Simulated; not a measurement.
All numbers below come from an electronic-structure code, DFT PBE, scalar-relativistic, plane waves, PAW. Settings: cutoff 420 eV, Γ-centred meshes spaced at most about 0.3 Å⁻¹, and about 0.25 Å⁻¹ or finer for metals (2π included), Gaussian smearing. No spin polarisation in the final relaxations.

Temperature and zero-point effects are left out.

Two forms of Zr2GaTeSe were relaxed alike.

A.

Space group P-6m2 (No. 187). a = 5.109 Å, b = 5.109 Å, c = 5.751 Å, α = 90.00°, β = 90.00°, γ = 120.00°
```
atom  site  symmetry       x       y       z
  Zr    1f      -6m2  0.6667  0.3333  0.5000
  Zr    1b      -6m2  0.0000  0.0000  0.5000
  Ga    1a      -6m2  0.0000  0.0000  0.0000
  Te    1e      -6m2  0.6667  0.3333  0.0000
  Se    1d      -6m2  0.3333  0.6667  0.5000
```

B.

Space group P4/mmm (No. 123). a = 3.758 Å, b = 3.758 Å, c = 8.266 Å, α = 90.00°, β = 90.00°, γ = 90.00°
```
atom  site  symmetry       x       y       z
  Zr    2h       4mm  0.5000  0.5000  0.8260
  Ga    1d     4/mmm  0.5000  0.5000  0.5000
  Te    1b     4/mmm  0.0000  0.0000  0.5000
  Se    1a     4/mmm  0.0000  0.0000  0.0000
```

Question: Which form is favoured at zero pressure, and by what margin per atom?

Answer: A is lower, by 86 meV/atom. A has space group P-6m2 (No. 187), 26.0 Å³/atom and no gap on its mesh; B has space group P4/mmm (No. 123), 23.3 Å³/atom and no gap. Counting Se or Te atoms around Ga and Zr (for each partner element, those within 1.25 times its shortest distance or 1.15 times the sum of covalent radii, where it is the nearest in units of that sum or under 1.3; a plus sign parts groups by distance over the sum of covalent radii; a slash parts the counts of unlike sites), A has Zr 3/5, Ga 3 and B has Zr 4+4, Ga 4. The lower one is the more open, so pressure narrows the difference. Both come from invented guesses. A third cell relaxed alike, in P3m1, lies 0.73 eV/atom below the lower of the two.

These runs have no spin–orbit coupling, which can matter for Te. Cells relaxed within their symmetry can be saddle points.

Cost: 3 of the runs behind this (PBE cell relaxation; inputs of 5 atoms) took 4.3 to 8 min of wall time each, on one thread of Arm Neoverse N1. Launch command: `dft run input.yaml --threads 1 --pin off --max-ram 2560MiB --backend cpu --events-out ev --progress --plain --runs-dir out`. The hosts were shared, and the program was a development build.
